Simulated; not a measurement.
**Li3As: a single-point run**

The task is a single-point run on Li3As. The structure is shown as the input types it. The cell is built on a prototype (BiF3 type) and needn't be the phase found in nature.

Method: density functional or hybrid calculation with the settings of its input, plane waves (as first typed).

## Step 1: Starting point

It takes space group Fm-3m (No. 225, cubic). The conventional cell has a = 6.108 Å, b = 6.108 Å, c = 6.108 Å, α = 90.00°, β = 90.00°, γ = 90.00°. Li (site symmetry -43m) has 4 Li at 2.64 Å and 4 As at 2.64 Å as nearest neighbours. Li (site symmetry m-3m) is surrounded by 8 Li at 2.64 Å. As (site symmetry m-3m) is surrounded by 8 Li at 2.64 Å.


Coordinates:

```cif
data_structure
_symmetry_space_group_name_H-M 'Fm-3m'
_symmetry_Int_Tables_number 225
_cell_length_a 6.1077
_cell_length_b 6.1077
_cell_length_c 6.1077
_cell_angle_alpha 90.000
_cell_angle_beta 90.000
_cell_angle_gamma 90.000
_cell_volume 227.84
loop_
_atom_site_label
_atom_site_type_symbol
_atom_site_symmetry_multiplicity
_atom_site_Wyckoff_symbol
_atom_site_fract_x
_atom_site_fract_y
_atom_site_fract_z
_atom_site_occupancy
Li1 Li 8 c 0.25000 0.75000 0.75000 1
Li2 Li 4 b 0.50000 0.00000 0.00000 1
As1 As 4 a 0.00000 0.00000 0.00000 1
```

## Step 2: The run

File input.yaml:

```yaml
crystal:
  lattice:
    - [0.0, 3.0538566282, 3.0538566282]
    - [3.0538566282, 0.0, 3.0538566282]
    - [3.0538566282, 3.0538566282, 0.0]
  atoms:
    - { symbol: Li, position: [0.25, 0.25, 0.25] }
    - { symbol: Li, position: [0.75, 0.75, 0.75] }
    - { symbol: Li, position: [0.5, 0.5, 0.5] }
    - { symbol: As, position: [0.0, 0.0, 0.0] }
kpoints:
  mp_grid: { grid: [6, 6, 6] }
hamiltonian:
  xc: pbe
scf:
  occupations: { method: fixed }
  n_extra_bands: 5
  max_iter: 63
output:
  forces: true
  stress: true
  eigenvalues: true
total_charge: 100
```

Launch:

```bash
$ dft run input.yaml --threads 4 --pin off --max-ram 3686MiB --backend cpu --events-out ev --progress --plain --runs-dir out
```

What happens when this is run?

The program refused the input before any cycle. The line that matters: «inconsistent input (total_charge): 100 leaves -76.000 electrons of the 24 valence electrons — a charged cell must keep at least one electron»

Look at the input: total_charge is 100. Each setting is valid alone, but not together.

What to do: delete total_charge (the default then holds).

Timing: the run behind this (4 atoms in its input) lasted 0.17 s of wall time on 4 threads of Arm Neoverse V1. The host was shared, and the program was a development build.
